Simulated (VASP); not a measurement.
A run of VASP 6.6.1 is set up as follows.

The input INCAR:

```
  PREC = Accurate
  ENCUT = 600
  EDIFF = 1E-6
  ISMEAR = 0
  SIGMA = 0.05
  LREAL = F
  LASPH = T
  NELM = 80
  ALGO = Normal
  ISIF = 3
  LWAVE = F
  LCHARG = F
  GGA = PE
  IBRION = 2
  NSW = 40
  EDIFFG = -0.02
```

The input KPOINTS:

```
regular mesh
0
Gamma
  9 9 6
```

File POSCAR:

```
GeH
1.0
    3.9700000000      0.0000000000      0.0000000000
   -1.9850000000      3.4381208530      0.0000000000
    0.0000000000      0.0000000000      5.5400000000
Ge H
2 2
Direct
    0.3333333333      0.6666666667      0.5667870036
    0.6666666667      0.3333333333      0.4332129964
    0.3333333333      0.6666666667      0.8483754513
    0.6666666667      0.3333333333      0.1516245487
```

Potentials or basis: VASP PAW PBE potentials, release 64 (Ge_d, H).

Run with:

```bash
$ cat potpaw_PBE.64/Ge_d/POTCAR potpaw_PBE.64/H/POTCAR > POTCAR
$ mpirun -np 1 vasp_std > vasp.out
```

Q: What does it give for the relaxed volume?

A: 20.30 Å³/atom.

Q: What does it give for the relaxed cell?

A: a = 4.070 Å, b = 4.070 Å, c = 5.660 Å, α = 90.00°, β = 90.00°, γ = 120.00°.

Q: Predict the band gap on the k mesh.

A: 0.84 eV, direct.

Q: Estimate the space group after relaxing (to 0.05 Å).

A: P-3m1 (No. 164).

Forces in eV/Å, atoms in the order of the input:
```
Ge   0.000  0.000  0.001
Ge   0.000  0.000 -0.001
H    0.000  0.000 -0.006
H    0.000  0.000  0.006
```

Caveat: an odd mesh through Γ misses points on the zone boundary, where band edges often lie.

The PBE cell relaxation behind this (4 atoms in its input) took 15 min of wall time on one MPI rank of Intel Xeon Platinum 8488C (Sapphire Rapids). The host was shared, so the time is rough.
